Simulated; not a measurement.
Theory: DFT PBE, scalar-relativistic, plane waves, PAW. Settings of the last relaxation (6-atom cell): 420 eV, 8×8×8 k points, Gaussian smearing of 0.10 eV, no spin polarisation.

Formation energies are uncorrected and count from the elements' standard states at the same level.

Q: Propose a candidate for an orthorhombic metal that holds Si and 1 more element, with a formation energy near −0.66 eV/atom and a density near 4.86 g/cm³, in a cell of 6 atoms. Its symmetry should be Cmcm (No. 63).

A: ZrSi2, space group Cmcm (No. 63). Zr is surrounded by 10 Si at 2.72–2.98 Å; Si on its first site is surrounded by 2 Si at 2.42 Å, 4 Zr at 2.72 Å and 2 Zr at 2.98 Å; Si on its second site is surrounded by 4 Si at 2.61 Å and 4 Zr at 2.82–2.83 Å.

```yaml
crystal:
  lattice:
    - [1.84852, -7.39923, 0.00000]
    - [1.84852, 7.39923, 0.00000]
    - [0.00000, 0.00000, 3.68552]
  atoms:
    - { symbol: Zr, position: [0.60535, 0.39465, 0.75000] }
    - { symbol: Zr, position: [0.39465, 0.60535, 0.25000] }
    - { symbol: Si, position: [0.94700, 0.05300, 0.75000] }
    - { symbol: Si, position: [0.05300, 0.94700, 0.25000] }
    - { symbol: Si, position: [0.24998, 0.75002, 0.75000] }
    - { symbol: Si, position: [0.75002, 0.24998, 0.25000] }
```

The volume per atom is 16.80 Å³, the density is 4.86 g/cm³ and the energy over the elements is −0.66 eV/atom. The gap on the 8×8×8 mesh of the 6-atom cell is 0 eV (a metal).

The cell was found from a structure generator's guess, not taken from experiment. The answer needn't be unique; the calculation gave this one.

A later test with randomly moved atoms came back to the same energy, though modes that don't fit the test's cell weren't probed.

Wall time of the runs with 6 atoms in the input, where recorded: PBE single point, 25 s; PBE cell relaxation (2 runs), 22 to 76 s each. They ran on one thread of Arm Neoverse V2. Launch command: `dft run input.yaml --threads 1 --pin off --max-ram 2560MiB --backend cpu --events-out ev --progress --plain --runs-dir out`. This isn't a like-for-like benchmark. The hosts were shared with other jobs. The program was a development build.
